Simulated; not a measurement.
The calculation used an electronic-structure code, DFT PBE, scalar-relativistic, plane waves, PAW. All cells share a 420 eV cutoff and Γ-centred k meshes spaced at most about 0.3 Å⁻¹ (about 0.25 or finer for metals, 2π included). No spin polarisation.

Temperature and zero-point effects are left out.

Task: Which of these relaxed structures of CaSi2N2 is the lowest in energy?
A.

Space group I4/mmm (No. 139). a = 3.880 Å, b = 3.880 Å, c = 10.054 Å, α = 90.00°, β = 90.00°, γ = 90.00°
```tsv
atom	site	symmetry	x	y	z
Ca	2a	4/mmm	0.0000	0.0000	0.0000
Si	4d	-4m2	0.0000	0.5000	0.2500
N	4e	4mm	0.5000	0.5000	0.2542
```

B.

Space group Immm (No. 71). a = 4.381 Å, b = 5.890 Å, c = 6.769 Å, α = 90.00°, β = 90.00°, γ = 90.00°
| atom | site | symmetry | x | y | z |
| --- | --- | --- | --- | --- | --- |
| Ca | 2a | mmm | 0.0000 | 0.0000 | 0.0000 |
| Si | 4f | 2mm | 0.7412 | 0.0000 | 0.5000 |
| N | 4h | m2m | 0.0000 | 0.7736 | 0.5000 |

C.

Space group I4/mmm (No. 139). a = 3.535 Å, b = 3.535 Å, c = 11.718 Å, α = 90.00°, β = 90.00°, γ = 90.00°
```
atom  site  symmetry       x       y       z
  Ca    2a     4/mmm  0.0000  0.0000  0.0000
  Si    4e       4mm  0.0000  0.0000  0.3098
   N    4d      -4m2  0.0000  0.5000  0.2500
```

D.

Space group I4/mmm (No. 139). a = 6.382 Å, b = 6.382 Å, c = 5.589 Å, α = 90.00°, β = 90.00°, γ = 90.00°
```json
{"atom": "Ca", "site": "2a", "symmetry": "4/mmm", "x": "0.0000", "y": "0.0000", "z": "0.0000"}
{"atom": "Si", "site": "4c", "symmetry": "mmm.", "x": "0.0000", "y": "0.5000", "z": "0.0000"}
{"atom": "N", "site": "4e", "symmetry": "4mm", "x": "0.0000", "y": "0.0000", "z": "0.4001"}
```

Result: C. The next of these, B, lies 177 meV/atom higher. B holds Si–Si chains (shortest 2.11 Å); D holds N–N pairs as short as in free N₂ molecules (shortest 1.12 Å) (bonds between like non-metal atoms; other contacts aren't counted). All come from invented guesses. The lowest form computed isn't among them: it has space group Cmmm (No. 65), 21.2 Å³/atom and lies 59 meV/atom below the best shown.

A magnetic state wasn't ruled out in cells without spin, among them I4/mmm at 14.6 Å³/atom, Immm, I4/mmm at 15.1 Å³/atom, I4/mmm at 22.8 Å³/atom. Cells relaxed within their symmetry can be saddle points. Some structure types and database cells were kept out of the candidates from the start, so a known form may be missing.
